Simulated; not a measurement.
Input

```yaml
crystal:
  lattice:
    - [-2.9542092598, 2.9542092598, 2.9542092598]
    - [2.9542092598, -2.9542092598, 2.9542092598]
    - [2.9542092598, 2.9542092598, -2.9542092598]
  atoms:
    - { symbol: Hg, position: [0.0, 0.0, 0.0] }
hamiltonian:
  xc: rpbe
  pseudopotentials:
    kind: paw
    paw:
      Hg: "pseudopotentials/Hg.paw"
basis:
  ecutwfc: 420
  fft_grid_basis: typed
kpoints:
  mp_grid: { grid: [12, 12, 12], shift: [0, 0, 0] }
magnetization:
  spin_polarized: false
scf:
  occupations: { method: fermi_dirac, width: 0.1 }
```

Output

```
Engine: dft, x86_64-unknown-linux-gnu
Pseudopotentials: kind: paw
Pseudopotential: Hg, paw, valence charge 20, recommended cutoff 420 eV (normal) 
Functional definition: RPBE
  parameter kappa = 0.804
  parameter beta = 0.06672455060314922
  exchange = rpbe_x(kappa = kappa, mu = beta*pi^2/3)
  correlation = pbe_c(beta = beta)
Crystal: 1 atoms, lattice volume = 103.130 Å³
Basis set: ecut = 420 eV, 1985 PW (Γ)
Bands: 14, of which v1, the nominal top of the filled ones, is band 10 counted from 1 (9 counted from 0)
Symmetry: 48 space group operations
Space group: Im-3m (ITA 229), of the structure as read, at distance tolerance 4.7e-5 Å
k-points: 72 of 1728
Non-local potential: Hg, projectors of the file, l = 0: 3, l = 1: 2, l = 2: 2, l = 3: 1
PAW form: soft (Blöchl's): semilocal exchange-correlation on the pseudo side does not see the compensation charge
PAW frozen core: Hg, regenerated for the run's functional, and the local potential with it (the file was generated under x = pbe(κ = 0.804, μ = 0.2195149727645171), c = pbe(β = 0.06672455060314922))
PAW one-centre angular grid: Hg, 590 points (default); XC on 64 Gauss nodes
Initial density: superposition of atomic densities (neutral atoms: chi_scale 0, normalization atom), corrected by the library's trained network
Initial wavefunctions: pseudopotential atomic-orbital guess
Functional: x = rpbe, c = pbe(β = 0.06672455060314922)
SCF iter   1: F=—  HF=-13828.317838 eV  |F-HF|=—  |Δ(HF+E_count)|=         —  Δρ=9.47e-4  dr2=1.27e-3  ethr=1.77e-3  ⟨swp⟩=4.4  Hψ=5040  notcnv=0
SCF iter   2: F=—  HF=-13828.317661 eV  |F-HF|=—  |Δ(HF+E_count)|=   1.77e-4  Δρ=3.74e-4  dr2=7.11e-5  ethr=6.33e-6  ⟨swp⟩=2.4  Hψ=2280  notcnv=0
SCF iter   3: F=—  HF=-13828.317643 eV  |F-HF|=—  |Δ(HF+E_count)|=   1.79e-5  Δρ=1.23e-4  dr2=7.36e-6  ethr=3.55e-7  ⟨swp⟩=2.4  Hψ=1713  notcnv=0
iter 4 did not close the SCF: its close was put off for the readings that it lacked (scf_convergence_deferred on its scf_iter line)
SCF iter   4: F=-13828.317643 eV  HF=-13828.317643 eV  |F-HF|=1.82e-8  |Δ(HF+E_count)|=   1.32e-7  Δρ=1.39e-5  dr2=6.93e-8  ethr=3.68e-8  ⟨swp⟩=3.0  Hψ=1728  notcnv=0
iter 5 did not close the SCF: its close was put off for the readings that it lacked (scf_convergence_deferred on its scf_iter line)
SCF iter   5: F=-13828.317643 eV  HF=-13828.317643 eV  |F-HF|=1.76e-9  |Δ(HF+E_count)|=   4.10e-8  Δρ=1.45e-6  dr2=3.92e-10  ethr=3.47e-10  ⟨swp⟩=3.0  Hψ=1728  notcnv=0
SCF iter   6: F=-13828.317643 eV  HF=-13828.317643 eV  |F-HF|=1.46e-11  |Δ(HF+E_count)|=   1.83e-9  Δρ=1.52e-7  dr2=1.86e-11  ethr=1.96e-12  ⟨swp⟩=1.0  Hψ=2882  notcnv=0
SCF 1 converged in 6 iterations: F = -13828.317643 eV  dr2 = 1.86e-11
SCF converged after 6 iterations
Free energy (F): -13828.317643 eV
Harris-Foulkes:  -13828.317643 eV  (|F-HF|=1.46e-11)
Internal energy: -13828.317643 eV  (E = F + TS)
E sigma→0 (E₀):  -13828.317643 eV
Fermi energy:    0.075293 eV
--- Per-component energies (eV) ---
  E_band       = -659.161107
  E_kinetic    = 605.794807
  E_local      = -4471.743787  (includes V_loc(G=0)·N_el)
  E_nonlocal   = 72.317197
  E_hartree    = 1920.806303
  E_xc         = -220.517488
  E_vxc        = -261.176913  (∫ρ·V_xc dr)
  E_paw        = -9961.053653  (= ΣΔE_a)
  E_vpaw       = -445.965612  (= ΣTr[D̂ρ^β])
  E_aug_tail   = 0.000946  (compensation charges beyond the density's cutoff)
  E_ewald      = -1773.864573
  E_core_change = -0.057394  (= ΣΔE_core)
  E_smearing   = -0.000000  (= −TS)
  E_closure    = 0.000000  (closes the sum)
  Σ components = -13828.317643   (vs F -13828.317643, Δ=0.00e0)
```

Time and hardware: the run behind this took 1.5 s of wall time on 2 threads of AMD EPYC 7R32 (Zen 2). The host was shared with other jobs. The program was a development build.
